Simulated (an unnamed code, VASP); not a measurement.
# Al4Ru3O6 (Ru(0001) on Al2O3(0001), film 2.1 A thick): VASP beside the unnamed code, part 2 of 2

Aim: how closely do two programs agree when they are given the same cell, functional and k mesh? The cell is taken from a series of runs on this material, whose earlier steps may have relaxed, scaled, displaced or heated it; both programs get it as it stands.

VASP 6.6.1 and the unnamed code.

So far. Step 4 (Comparison): The forces differ by 13 meV/Å r.m.s., which is 2.9 % of the r.m.s. force of 0.442 eV/Å (both taken over all components). Where the cell holds vacuum, a pressure given here is an average over it and none of the material.

**5. The unnamed code: single point, PBE, pair 2**

Level of this step: the unnamed code beside VASP: Kohn-Sham DFT, plane waves, PBE (unnamed code).

A single point takes one fixed geometry, so differences don't come from the geometry; what else differs is listed under the comparison.

The cell is taken from a series of runs on this material, whose earlier steps may have relaxed, scaled, displaced or heated it; both programs get it as it stands.

Input file input.yaml:

```yaml
crystal:
  lattice:
    - [4.81, 0.0, 0.0]
    - [0.0, 8.33116, 0.0]
    - [0.0, 0.0, 26.39161]
  atoms:
    - { symbol: Al, position: [0.50279, 0.16847, 0.29] }
    - { symbol: O, position: [0.30174, 0.00208, 0.29554] }
    - { symbol: O, position: [0.85415, 0.15127, 0.29753] }
    - { symbol: O, position: [0.34586, 0.35041, 0.29572] }
    - { symbol: Al, position: [0.99866, 0.33241, 0.33019] }
    - { symbol: Al, position: [0.99543, 0.99959, 0.34743] }
    - { symbol: O, position: [0.68555, 0.33154, 0.38146] }
    - { symbol: O, position: [0.15093, 0.17972, 0.38145] }
    - { symbol: O, position: [0.14672, 0.48694, 0.38187] }
    - { symbol: Al, position: [0.49396, 0.16575, 0.41453] }
    - { symbol: Al, position: [0.99288, 0.3329, 0.43199] }
    - { symbol: O, position: [0.80238, 0.16567, 0.46502] }
    - { symbol: O, position: [0.33818, 0.32139, 0.46521] }
    - { symbol: O, position: [0.33736, 0.01132, 0.465] }
    - { symbol: Al, position: [0.99156, 0.99926, 0.50246] }
    - { symbol: Al, position: [0.49125, 0.16604, 0.51313] }
    - { symbol: O, position: [0.6744, 0.00681, 0.54722] }
    - { symbol: O, position: [0.63812, 0.33721, 0.54735] }
    - { symbol: O, position: [0.16013, 0.15404, 0.547] }
    - { symbol: Al, position: [0.99113, 0.33253, 0.56374] }
    - { symbol: Al, position: [0.00374, 0.66569, 0.29] }
    - { symbol: O, position: [0.80496, 0.50117, 0.29723] }
    - { symbol: O, position: [0.35161, 0.65675, 0.29894] }
    - { symbol: O, position: [0.84109, 0.84343, 0.2969] }
    - { symbol: Al, position: [0.50067, 0.83544, 0.32957] }
    - { symbol: Al, position: [0.49159, 0.49926, 0.34872] }
    - { symbol: O, position: [0.18577, 0.83346, 0.38162] }
    - { symbol: O, position: [0.64918, 0.6792, 0.38236] }
    - { symbol: O, position: [0.64773, 0.98771, 0.38107] }
    - { symbol: Al, position: [0.9932, 0.66714, 0.41454] }
    - { symbol: Al, position: [0.49257, 0.83223, 0.43163] }
    - { symbol: O, position: [0.30135, 0.6658, 0.4652] }
    - { symbol: O, position: [0.83758, 0.82171, 0.46525] }
    - { symbol: O, position: [0.8365, 0.511, 0.46533] }
    - { symbol: Al, position: [0.49132, 0.49939, 0.50261] }
    - { symbol: Al, position: [0.9909, 0.66602, 0.51318] }
    - { symbol: O, position: [0.17429, 0.50675, 0.54734] }
    - { symbol: O, position: [0.13789, 0.83742, 0.54722] }
    - { symbol: O, position: [0.66004, 0.65419, 0.54724] }
    - { symbol: Al, position: [0.4905, 0.83294, 0.56363] }
    - { symbol: Ru, position: [0.65352, 0.99808, 0.68189] }
    - { symbol: Ru, position: [0.32793, 0.99614, 0.75679] }
    - { symbol: Ru, position: [0.15187, 0.16672, 0.68204] }
    - { symbol: Ru, position: [0.82017, 0.17064, 0.75656] }
    - { symbol: Ru, position: [0.65205, 0.66697, 0.68183] }
    - { symbol: Ru, position: [0.32476, 0.67007, 0.7567] }
    - { symbol: Ru, position: [0.15748, 0.83329, 0.68212] }
    - { symbol: Ru, position: [0.80844, 0.83168, 0.75659] }
    - { symbol: Ru, position: [0.65665, 0.33304, 0.68185] }
    - { symbol: Ru, position: [0.31087, 0.33187, 0.75663] }
    - { symbol: Ru, position: [0.15333, 0.49823, 0.68195] }
    - { symbol: Ru, position: [0.82314, 0.49571, 0.75651] }
kpoints:
  mp_grid: { grid: [4, 2, 1] }
hamiltonian:
  xc: pbe
scf:
  occupations: { method: fermi_dirac, width: 0.1 }
output:
  forces: true
  eigenvalues: true
```

Command:

```console
$ dft run input.yaml --threads 4 --pin off --max-ram 8192MiB --backend cpu --events-out ev --progress --plain --runs-dir out
```

Numbers of over 12 decimals in the logs are rounded to 6 here.

Log:

```text
[...]
Crystal: 52 atoms, lattice volume = 1057.588 Å³
Basis set: ecut = 420 eV, 20551 PW (Γ), exchange–correlation on 72×120×360 points (8 copies of the dense FFT grid, shifted against one another)
Bands: 244, of which v1, the nominal top of the filled ones, is band 192 counted from 1 (191 counted from 0)
Symmetry: 1 space group operations
[...]
k-points: 6 of 8 (time reversal used)
[...]
SCF iter   1: F=—  HF=-92802.574290 eV  |F-HF|=—  |Δ(HF+E_count)|=         —  Δρ=7.82e-3  dr2=2.71e0  ethr=1.77e-3  ⟨swp⟩=8.8  Hψ=7055  notcnv=0  defer=98
[...]
SCF iter  18: F=—  HF=-92802.108415 eV  |F-HF|=—  |Δ(HF+E_count)|=   1.58e-6  Δρ=2.65e-6  dr2=6.34e-7  ethr=3.80e-9  ⟨swp⟩=2.0  Hψ=1630  notcnv=0  defer=150
[...]
k-point 1: bands = [... 188 lower, 3.0762, 3.0915, 3.5980, 3.5990, 3.7184, 3.7292, 3.8233, 3.8302, ... 48 higher]
  k-point 2: bands = [... 188 lower, 3.2578, 3.3295, 3.3830, 3.4574, 3.5628, 3.7631, 3.8726, 3.9543, ... 48 higher]
  k-point 5: bands = [... 188 lower, 3.3557, 3.3698, 3.4337, 3.4395, 3.5301, 3.5433, 4.1950, 4.1986, ... 48 higher]
```

It took 91 s on 4 threads of Arm Neoverse V1, shared host; peak memory 4 GiB.

**6. VASP: single point, PBE, pair 2**

The same cell, functional, mesh and smearing now go to VASP, with its own data sets.

Input file INCAR:

```
SYSTEM = Al4Ru3O6
PREC = Accurate
ENCUT = 520
EDIFF = 1E-06
NELM = 120
ISMEAR = -1
SIGMA = 0.1
LREAL = Auto
ALGO = Normal
GGA = PE
NBANDS = 216
LASPH = .TRUE.
LORBIT = 11
LWAVE = .FALSE.
LCHARG = .FALSE.
ISIF = 2
GGA_COMPAT = .FALSE.
KPAR = 4
```

Input file POSCAR:

```
Al4Ru3O6
1.0
    4.8100000000      0.0000000000      0.0000000000
    0.0000000000      8.3311600000      0.0000000000
    0.0000000000      0.0000000000     26.3916100000
Al O Ru
16 24 12
Direct
    0.5027900000      0.1684700000      0.2900000000
    0.9986600000      0.3324100000      0.3301900000
    0.9954300000      0.9995900000      0.3474300000
    0.4939600000      0.1657500000      0.4145300000
    0.9928800000      0.3329000000      0.4319900000
    0.9915600000      0.9992600000      0.5024600000
    0.4912500000      0.1660400000      0.5131300000
    0.9911300000      0.3325300000      0.5637400000
    0.0037400000      0.6656900000      0.2900000000
    0.5006700000      0.8354400000      0.3295700000
    0.4915900000      0.4992600000      0.3487200000
    0.9932000000      0.6671400000      0.4145400000
    0.4925700000      0.8322300000      0.4316300000
    0.4913200000      0.4993900000      0.5026100000
    0.9909000000      0.6660200000      0.5131800000
    0.4905000000      0.8329400000      0.5636300000
    0.3017400000      0.0020800000      0.2955400000
    0.8541500000      0.1512700000      0.2975300000
    0.3458600000      0.3504100000      0.2957200000
    0.6855500000      0.3315400000      0.3814600000
    0.1509300000      0.1797200000      0.3814500000
    0.1467200000      0.4869400000      0.3818700000
    0.8023800000      0.1656700000      0.4650200000
    0.3381800000      0.3213900000      0.4652100000
    0.3373600000      0.0113200000      0.4650000000
    0.6744000000      0.0068100000      0.5472200000
    0.6381200000      0.3372100000      0.5473500000
    0.1601300000      0.1540400000      0.5470000000
    0.8049600000      0.5011700000      0.2972300000
    0.3516100000      0.6567500000      0.2989400000
    0.8410900000      0.8434300000      0.2969000000
    0.1857700000      0.8334600000      0.3816200000
    0.6491800000      0.6792000000      0.3823600000
    0.6477300000      0.9877100000      0.3810700000
    0.3013500000      0.6658000000      0.4652000000
    0.8375800000      0.8217100000      0.4652500000
    0.8365000000      0.5110000000      0.4653300000
    0.1742900000      0.5067500000      0.5473400000
    0.1378900000      0.8374200000      0.5472200000
    0.6600400000      0.6541900000      0.5472400000
    0.6535200000      0.9980800000      0.6818900000
    0.3279300000      0.9961400000      0.7567900000
    0.1518700000      0.1667200000      0.6820400000
    0.8201700000      0.1706400000      0.7565600000
    0.6520500000      0.6669700000      0.6818300000
    0.3247600000      0.6700700000      0.7567000000
    0.1574800000      0.8332900000      0.6821200000
    0.8084400000      0.8316800000      0.7565900000
    0.6566500000      0.3330400000      0.6818500000
    0.3108700000      0.3318700000      0.7566300000
    0.1533300000      0.4982300000      0.6819500000
    0.8231400000      0.4957100000      0.7565100000
```

Input file KPOINTS:

```
Automatic mesh
0
Gamma
4 2 1
0 0 0
```

PAW data sets: Al, O and Ru_pv (PBE family, release 64).

Command:

```console
$ mpirun -np 8 vasp_std
```

Log:

```text
[banner, memory and clock lines left out]
running    8 mpi-ranks, on    1 nodes
[...]
[... a notice as in an earlier step ...]

 LDA part: xc-table for (Slater+PW92), standard interpolation
 POSCAR, INCAR and KPOINTS ok, starting setup
[...]
entering main loop
       N       E                     dE             d eps       ncg     rms          rms(c)
DAV:   1     0.329632762203E+04    0.32963E+04   -0.19777E+05  3072   0.152E+03
DAV:   2    -0.110455118915E+03   -0.34068E+04   -0.32177E+04  3024   0.395E+02
DAV:   3    -0.429046339041E+03   -0.31859E+03   -0.31532E+03  2864   0.118E+02
DAV:   4    -0.439550296132E+03   -0.10504E+02   -0.10448E+02  3136   0.210E+01
[...]
DAV:  36    -0.389428358012E+03   -0.11347E-05   -0.66199E-08  1560   0.517E-04    0.317E-04
DAV:  37    -0.389428360700E+03   -0.26884E-05   -0.14529E-07  1536   0.539E-04    0.164E-04
DAV:  38    -0.389428361422E+03   -0.72143E-06   -0.67245E-08  1560   0.367E-04
   1 F= -.38942836E+03 E0= -.38912630E+03  d E =-.604126E+00
```

Hardware: 8 MPI ranks of Intel Xeon 6975P-C (Granite Rapids), shared host.

Parts of OUTCAR (step 6):

```text
  Total      -10.7310107    -10.4424673    -17.3844088      0.9165371      0.8202733      1.6219572
  in kB      -16.2567892    -15.8196645    -26.3362582      1.3884947      1.2426611      2.4571605
  external PRESSURE =     -19.4709040 kB  Pullay stress =       0.0000000 kB

 POSITION                                       TOTAL-FORCE (eV/Angst)
 -----------------------------------------------------------------------------------
      2.41842      1.40355      7.65357         0.010120      0.002666      0.074973
      4.80355      2.76936      8.71425        -0.005303      0.223587     -1.004490
      4.78802      8.32774      9.16924         0.214195     -0.026876     -1.701005
      2.37595      1.38089     10.94011         0.001895     -0.002418      0.211588
      4.77575      2.77344     11.40091         0.001817      0.003455      0.239139
      4.76940      8.32499     13.26073         0.009008      0.006707      0.327080
      2.36291      1.38331     13.54233         0.015985      0.002334      0.354704
      4.76734      2.77036     14.87801        -0.008222      0.018761     -0.612286
      0.01799      5.54597      7.65357         0.011134      0.006290      0.072383
      2.40822      6.96018      8.69788        -0.227477      0.037037     -0.691609
      2.36455      4.15941      9.20328         0.478036      0.300236     -1.900589
      4.77729      5.55805     10.94038         0.003134     -0.007233      0.214410
      2.36926      6.93344     11.39141         0.001763      0.001738      0.237048
      2.36325      4.16050     13.26469         0.014381      0.007840      0.336420
[...]
-----------------------------------------------------------------------------------
    total drift:                                0.024717      0.024361      0.020693

  FREE ENERGIE OF THE ION-ELECTRON SYSTEM (eV)
  ---------------------------------------------------
  free  energy   TOTEN  =      -389.4283614215 eV

  energy  without entropy=     -388.8242357013  energy(sigma->0) =     -389.12629856

[... 1 part as in an earlier step ...]
```

**7. Differences**

What differs besides the data sets and the points named for the pairs above, as far as they apply: the data sets hold 384 valence electrons in the unnamed code (on its default PAW (the set named soft_2) files) and 360 in VASP. Total energies have different zeros and are not compared.

Forces on 7 of the 52 atoms, those with the largest forces and the largest differences (eV/Å; atoms numbered as in POSCAR):

```
atom        unnamed x, y, z           VASP x, y, z
 Al3  0.218, -0.026, -1.687  0.214, -0.027, -1.701
Al11   0.473, 0.298, -1.886   0.478, 0.300, -1.901
 O17   0.962, -1.420, 1.119   0.948, -1.452, 1.138
 O18   -0.066, 1.317, 0.677   -0.041, 1.320, 0.695
 O19  -1.393, -0.136, 1.167  -1.409, -0.110, 1.184
 O29   0.648, -1.668, 0.968   0.627, -1.709, 0.986
 O31   -1.070, 0.575, 0.882   -1.085, 0.606, 0.905
```

The forces differ by 13 meV/Å r.m.s., which is 2.9 % of the r.m.s. force of 0.450 eV/Å (both taken over all components). Where the cell holds vacuum, a pressure given here is an average over it and none of the material.

**8. Outcome**

| Quantity | Value |
| --- | --- |
| r.m.s. force difference (single point, PBE, pair 1) | 2.9 % of the r.m.s. force |
| r.m.s. force difference (single point, PBE, pair 2) | 2.9 % of the r.m.s. force |

In words: The r.m.s. force difference is 2.9 % of the r.m.s. force (single point, PBE, pair 1), at about the 3 % picked in this series as the mark of a large difference. The data sets hold unlike numbers of valence electrons (384 in the unnamed code and 360 in VASP), so part of the differences may come from the potentials. Such differences can come from data sets, numerical settings and the points named under the comparisons, not from the functional's error against experiment.

[Lines on the potential files, build, host, timing and source positions are cut from VASP's logs without a mark.]

[Logs are printed without paths, hosts, clocks, repeated set-up lines and the standing remarks that a program may print on its own settings, such as how far it seeks lower states.]

[Hosts, paths, dates, database ids (printed as entryN), source tags and the programs' standing remarks are cut or masked in the printed files.]

[VASP runs that did not converge can be left out without a line of their own.]
